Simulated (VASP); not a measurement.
**MgZn2O3: relaxation of cell and atoms with PBE**

The system is MgZn2O3.

```xyz
6
Lattice="3.2600 0.0000 0.0000 -1.6300 2.8232 0.0000 0.0000 0.0000 7.8000" Properties=species:S:1:pos:R:3 pbc="T T T"
Mg    0.0000    0.0000    0.0000
Zn    1.6300    0.9411    5.2000
Zn    0.0000    1.8822    2.6000
O     1.6300    0.9411    7.1500
O     0.0000    1.8822    4.5500
O     0.0000    0.0000    1.9500
```

The cell was built by a generator and needn't be a form met in nature.

* Program: VASP 6.6.1
* Task: relaxation of cell and atoms
* Functional: PBE
* Potentials or basis: VASP PAW PBE potentials, release 64 (Mg, Zn, O)
* Cutoff: 520 eV
* k mesh: 5 × 5 × 2
* Occupations: gaussian, width 0.15 eV
* Spin: no spin polarisation
* Further INCAR settings: PREC = Normal; ALGO = Fast; EDIFF = 0.0001; IBRION = 2; EDIFFG = -0.08; NSW = 24; ISIF = 3

| Property | Result |
| --- | --- |
| Relaxed volume | 12.30 Å³/atom |
| Relaxed cell | a = 3.273 Å, b = 3.273 Å, c = 7.952 Å, α = 90.00°, β = 90.00°, γ = 120.00° |
| Space group after relaxing (to 0.05 Å) | P3m1 (No. 156) |
| Energy gained by relaxing | 8.8 meV/atom |
| Ionic steps | 9 |
| Pressure after relaxing | 0.1 GPa |
| Largest force after relaxing | 0.033 eV/Å |
| Band gap on the k mesh | 1.22 eV, direct |

Forces on the atoms (eV/Å):
```
Mg   0.000  0.000  0.005
Zn   0.000  0.000 -0.018
Zn   0.000  0.000  0.006
O    0.000  0.000 -0.011
O    0.000  0.000 -0.015
O    0.000  0.000  0.033
```

Stress tensor (GPa, compression positive):
```
0.01 0.00 0.00
0.00 0.01 0.00
0.00 0.00 0.32
```

Step by step:
```
step  energy change (eV)  largest force (eV/Å)  pressure (GPa)  volume (Å³)
   1              0.0000                0.6282            4.32        71.79
   2             -0.0394                0.2389           -2.20        75.18
   3             -0.0484                0.1685            0.16        74.08
   4             -0.0482                0.1707           -1.36        74.25
   5             -0.0484                0.1770           -0.40        74.13
   6             -0.0513                0.1212           -0.20        73.98
   7             -0.0524                0.0960            0.12        73.80
   8             -0.0524                0.0967            0.02        73.82
   9             -0.0530                0.0331            0.11        73.79
```

Final structure:
```
CELL_PARAMETERS angstrom
3.27330 0.00000 0.00000
-1.63665 2.83476 0.00000
0.00000 0.00000 7.95244
ATOMIC_POSITIONS crystal
Mg 0.00000 0.00000 0.99682
Zn 0.66667 0.33333 0.66877
Zn 0.33333 0.66667 0.33263
O 0.66667 0.33333 0.92040
O 0.33333 0.66667 0.58446
O 0.00000 0.00000 0.24692
```

Levels at points of the mesh, in eV from the valence-band top:
```
           k point  band 19  band 20  band 21  band 22  band 23  band 24  band 25  band 26
(0.00, 0.00, 0.00)    -0.39    -0.16     0.00     0.00     1.22     4.37     5.40     9.41
(0.00, 0.00, 0.50)    -0.37    -0.37    -0.02    -0.02     2.41     2.99     6.36     8.09
```

Run time: 39 s on 1 thread of Intel(R) Xeon(R) Platinum 8488C (Sapphire Rapids), with other jobs on the host, peak memory 0.15 GiB.

Caveat: the k mesh is coarse (spacing up to 0.45 Å⁻¹), so the values aren't converged; the relaxation stopped at a loose force limit of 0.08 eV/Å, so its end isn't a converged minimum.
